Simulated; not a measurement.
Coordination and ¹⁷O quadrupole coupling in VO2 under strain

Cell: a COD entry, relaxed with PBE at fixed cell and then changed (z compressed by 1 %, ions relaxed).

```xyz
12
Lattice="9.3900 0.0000 0.0000 0.0000 2.9300 0.0000 0.0000 0.0000 4.8411" Properties=species:S:1:pos:R:3 pbc="T T T"
V     1.2985    0.7325    0.3771
V     8.0915    2.1975    4.4640
V     3.3965    2.1975    2.7976
V     5.9935    0.7325    2.0435
O     7.2379    0.7325    0.6957
O     2.1521    2.1975    4.1454
O     6.8471    2.1975    3.1162
O     2.5429    0.7325    1.7249
O     9.1042    0.7325    3.8511
O     0.2858    2.1975    0.9900
O     4.9808    2.1975    1.4306
O     4.4092    0.7325    3.4105
```

Sites (sets of like atoms) are named by element and the number of their first atom in this list.

Level of theory: DFT, PBE, plane waves and PAW, scalar-relativistic, collinear spin, 420 eV cutoff, Γ-centred 4×12×8 k-points, Fermi–Dirac smearing 0.05 eV. Start moments as typed (μB): 1 on each V, none on the rest.

Q(¹⁷O) = -25.58 mb.

Task: Order the O environments from the weakest to the strongest quadrupole coupling.
A. O5: 3 V at 1.83–2.01 Å
B. O9: 3 V at 1.88–2.09 Å

Result: B (0.714 MHz, η = 0.76), A (1.42 MHz, η = 0.11).

At O5 V_zz stands upright on the plane through its three neighbours (within 5°).

The run finds no gap above 0.1 eV (a metal, or nearly one), so the gradients can move by 10 % or more with the k-mesh. Semilocal functionals can leave a metal where correlation in the d or f shell opens a gap in the real compound, and that would change the values at and beside V. All moments are parallel here, as the start or the cell imposes; many such compounds order antiparallel, where fields and spin densities carried over to other atoms largely cancel. The magnetic order is the one that the run reached from its start moments, not necessarily the measured one.

Timing: the run behind this (12 atoms in its input) took 1.9 min of wall time on 4 threads of Arm Neoverse V1, with a peak memory of 1.7 GiB. The command was `dft run input.yaml --threads 4 --pin off --max-ram 8192MiB --backend cpu --events-out ev --progress --plain --runs-dir out`. The host was shared with other jobs. The program was a development build.
